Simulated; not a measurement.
What a trial cell of Be₂S₃ relaxes into

The calculation used an electronic-structure code, DFT PBE, scalar-relativistic, plane waves, PAW. Cutoff 420 eV, Gaussian smearing, Γ-centred meshes. Cell and atoms relax first on a coarse mesh, the cell is then made exact in the group found at 0.06 to 0.08 Å, and last on a converged mesh; the steps can't lower the symmetry of their start. No spin polarisation.

The cell of Be₂S₃ is invented: species swapped into a database cell of Ga2Te3 (Imm2, No. 44), with Be on the Ga sites and S on the Te sites. Lengths were set from tabulated atomic sizes, so they are only a guess.

```
Be S
1.0
    -1.79262    5.43549    2.65087
     1.79262   -5.43549    2.65087
     1.79262    5.43549   -2.65087
Be S
2 3
Cartesian
  1.7926 -1.7661 2.6007
  1.7926 1.7661 2.6007
  1.7926 3.6827 1.3831
  0.0000 1.7528 4.0340
  1.7926 0.0000 1.3104
```

Formation energies are uncorrected and refer to the elements' standard structures at the same level.

Task: What does it relax into?

Result: The symmetry stays Imm2 (No. 44). The volume per atom shrinks by 24.2 %, from 20.7 to 15.7 Å³. The shortest distance goes from 2.19 Å (Be–S) to 2.04 Å (Be–S). Conventional cell: a = 3.486 Å, b = 7.921 Å, c = 5.671 Å. Around Be lie 4 S at 2.04–2.14 Å; S on a site of symmetry m is surrounded by 3 Be at 2.14 Å, 1 S at 2.37 Å and 1 S at 2.78 Å; S on a site of symmetry mm2 is surrounded by 2 Be at 2.04 Å and 2 S at 2.78 Å.

```cif
data_structure
_symmetry_space_group_name_H-M 'Imm2'
_symmetry_Int_Tables_number 44
_cell_length_a 3.4865
_cell_length_b 7.9206
_cell_length_c 5.6714
_cell_angle_alpha 90.000
_cell_angle_beta 90.000
_cell_angle_gamma 90.000
_cell_volume 156.62
loop_
_atom_site_label
_atom_site_type_symbol
_atom_site_symmetry_multiplicity
_atom_site_Wyckoff_symbol
_atom_site_fract_x
_atom_site_fract_y
_atom_site_fract_z
_atom_site_occupancy
Be1 Be 4 d 0.00000 0.32658 0.01693 1
S1 S 4 d 0.50000 0.35061 0.23248 1
S2 S 2 b 0.00000 0.50000 0.75119 1
```

Task: Give its energy and gap.

Result: The energy over the elements is −0.50 eV/atom and the gap on the 10×10×10 mesh of the 5-atom cell is 0 eV (a metal).

The last run used Gaussian smearing of 0.10 eV. The reference form of S is held partly by dispersion forces, which this level lacks. A structure relaxed within its symmetry needn't be a true minimum. Another cell of the same search, in C2, lies 148 meV/atom lower, so this cell isn't the stable form at this level.

Cost: 3 of the runs behind this (PBE cell relaxation; inputs of 5 atoms) needed 34 s to 2.2 min of wall time each, on one thread of Intel Xeon Platinum 8488C (Sapphire Rapids). Launch command: `dft run input.yaml --threads 1 --pin off --max-ram 2560MiB --backend cpu --events-out ev --progress --plain --runs-dir out`. The hosts were shared, so the times are rough. The program was a development build.
